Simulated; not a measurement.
Computed with DFT PBE, scalar-relativistic, plane waves, PAW. Settings: cutoff 420 eV, Γ-centred meshes spaced at most about 0.3 Å⁻¹, and about 0.25 Å⁻¹ or finer for metals (2π included), Gaussian smearing. No spin polarisation.

All energies are static (0 K, no zero-point motion).

Two forms of Zr₃SeS₂ were relaxed alike.

A. Space group P4/mmm (No. 123), tetragonal, a = 3.270 Å, c = 9.818 Å. Zr on a site of symmetry 4mm has 4 S at 2.81 Å, 4 Se at 2.87 Å and 6 Zr at 3.21–3.40 Å; Zr on a site of symmetry 4/mmm is surrounded by 8 S at 2.82 Å and 6 Zr at 3.21–3.27 Å; around Se lie 8 Zr at 2.87 Å, 4 Se at 3.27 Å and 2 S at 3.30 Å; S has 8 Zr at 2.81–2.82 Å, 5 S at 3.22–3.27 Å and 1 Se at 3.30 Å.

B. Space group Cmmm (No. 65), orthorhombic, a = 6.238 Å, b = 11.330 Å, c = 3.853 Å. Zr on a site of symmetry 2/m has 4 S at 2.50 Å and 2 Zr at 3.12 Å; Zr on a site of symmetry mmm has 2 S at 2.48 Å and 2 Se at 3.12 Å; around Se lie 2 Zr at 3.12 Å and 2 S at 3.19 Å; S is surrounded by 5 Zr at 2.48–2.50 Å, 1 Se at 3.19 Å and 2 S at 3.20 Å.

**Question.** Which is lower in energy, and by how much?

**Answer.** A is lower, by 0.57 eV/atom. A has Se and S ordered on caesium chloride sites, space group P4/mmm (No. 123), 17.5 Å³/atom and no gap on its mesh; B has space group Cmmm (No. 65), 22.7 Å³/atom and no gap. Counting S or Se atoms around Zr (for each partner element, those within 1.25 times its shortest distance or 1.15 times the sum of covalent radii, where it is the nearest in units of that sum or under 1.3; a plus sign parts groups by distance over the sum of covalent radii; a slash parts the counts of unlike sites), A has Zr 8 and B has Zr 2+2/4+4. The denser one is the lower, and pressure would at first widen the difference. Both come from invented guesses. The lowest form computed isn't among them: it has space group P-6m2 (No. 187), 18.6 Å³/atom and lies 103 meV/atom below the best shown.

Cells relaxed within their symmetry can be saddle points. Some structure types and database cells were kept out of the candidates from the start, so a known form may be missing.
